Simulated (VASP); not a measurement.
# From VASP inputs to the unnamed code: RbCl (zincblende)

INCAR

```
PREC = Accurate
LWAVE = .FALSE.
IBRION = 2
GGA = PE
ISMEAR = -1
NSW = 40
LCHARG = .FALSE.
LREAL = .FALSE.
NELM = 120
EDIFF = 1E-7
SIGMA = 0.02
NBANDS = 15
EDIFFG = -5E-3
LASPH = .TRUE.
ISIF = 3
ENCUT = 600
```

KPOINTS

```
KPOINTS created by Atomic Simulation Environment
0
Gamma
6 6 6
0 0 0
```

POSCAR

```
Rb Cl
 1.0000000000000000
     0.0000000000000000    3.4749558002000001    3.4749558002000001
     3.4749558002000001    0.0000000000000000    3.4749558002000001
     3.4749558002000001    3.4749558002000001    0.0000000000000000
 Rb  Cl
   1   1
Cartesian
  0.0000000000000000  0.0000000000000000  0.0000000000000000
  1.7374779001000000  1.7374779001000000  1.7374779001000000
```

VASP ran with the recommended PBE PAW datasets (16 valence electrons in the cell).

Q: Write an unnamed-code input for this cell and level of theory.

A: 

```yaml
crystal:
  lattice:
    - [0.0, 3.4749558002, 3.4749558002]
    - [3.4749558002, 0.0, 3.4749558002]
    - [3.4749558002, 3.4749558002, 0.0]
  atoms:
    - { symbol: Rb, position: [0.0, 0.0, 0.0] }
    - { symbol: Cl, position: [0.25, 0.25, 0.25] }
kpoints:
  mp_grid: { grid: [6, 6, 6] }
hamiltonian:
  xc: pbe
scf:
  occupations: { method: fermi_dirac, width: 0.02 }
relax:
  f_tol: 0.005
  cell: {}
```

Other inputs would serve too.

```json
{"": "relaxed cell vector lengths", "VASP": "5.251, 5.251, 5.251 Å", "unnamed code": "5.246, 5.246, 5.246 Å"}
{"": "relaxed cell volume", "VASP": "102.39 Å³", "unnamed code": "102.06 Å³"}
```

Datasets and cutoffs are each program's own. VASP's cell holds 16 valence electrons and the unnamed code's 16.

Timing: the PBE relaxation behind this (2 atoms in its input) took 39 s of wall time on one MPI rank of Intel Xeon Platinum 8488C. Command: `mpirun -np 1 vasp_std`. The host was shared, so the time is rough.
